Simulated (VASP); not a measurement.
Here is a VASP 6.6.1 calculation.

File INCAR:

```
SYSTEM = In2H
PREC     = Accurate       ! precision mode
ENCUT    = 520            ! plane-wave cutoff, eV
EDIFF    = 1E-6           ! SCF threshold, eV
ISMEAR   = 0              ! smearing method
SIGMA    = 0.1            ! smearing width, eV
LREAL    = .False.        ! projectors in reciprocal space
LASPH    = .True.         ! aspherical terms in the spheres
NELM     = 100            ! most SCF steps
ALGO     = Normal         ! electronic algorithm
ISIF     = 2              ! what is computed and relaxed
LWAVE    = .False.        ! write WAVECAR
LCHARG   = .False.        ! write CHGCAR
LDIPOL   = .True.       
IDIPOL   = 3            
DIPOL    = 0.5 0.5 0.289
GGA      = PE             ! functional
NBANDS   = 20             ! bands
```

The input KPOINTS:

```
Automatic mesh
0
Gamma
  6 6 1
  0 0 0
```

The input POSCAR:

```
In2H
1.0
    4.9833871991      0.0000000032      0.0000000000
   -2.4916936024      4.3157399097      0.0000000000
    0.0000000000      0.0000000000     25.4870686000
In H
2 1
Direct
    0.3333333333      0.6666666667      0.2891373582
    0.6666666667      0.3333333333      0.2891373582
    0.0000000000      0.0000000000      0.2879776250
```

Potentials or basis: VASP PAW PBE potentials, release 64 (In_d, H).

Command:

```console
$ cat potpaw_PBE.64/In_d/POTCAR potpaw_PBE.64/H/POTCAR > POTCAR
$ mpirun -np 1 vasp_std > vasp.out
```

(1) Estimate the band gap on the k mesh.

(2) What does it give for the largest force?

Answers

(1) none (metal or under the smearing width).

(2) 0.009 eV/Å.

The PBE single point behind this (3 atoms in its input) needed 68 s on one MPI rank of Intel Xeon 6975P-C (Granite Rapids). The host was shared with other jobs.
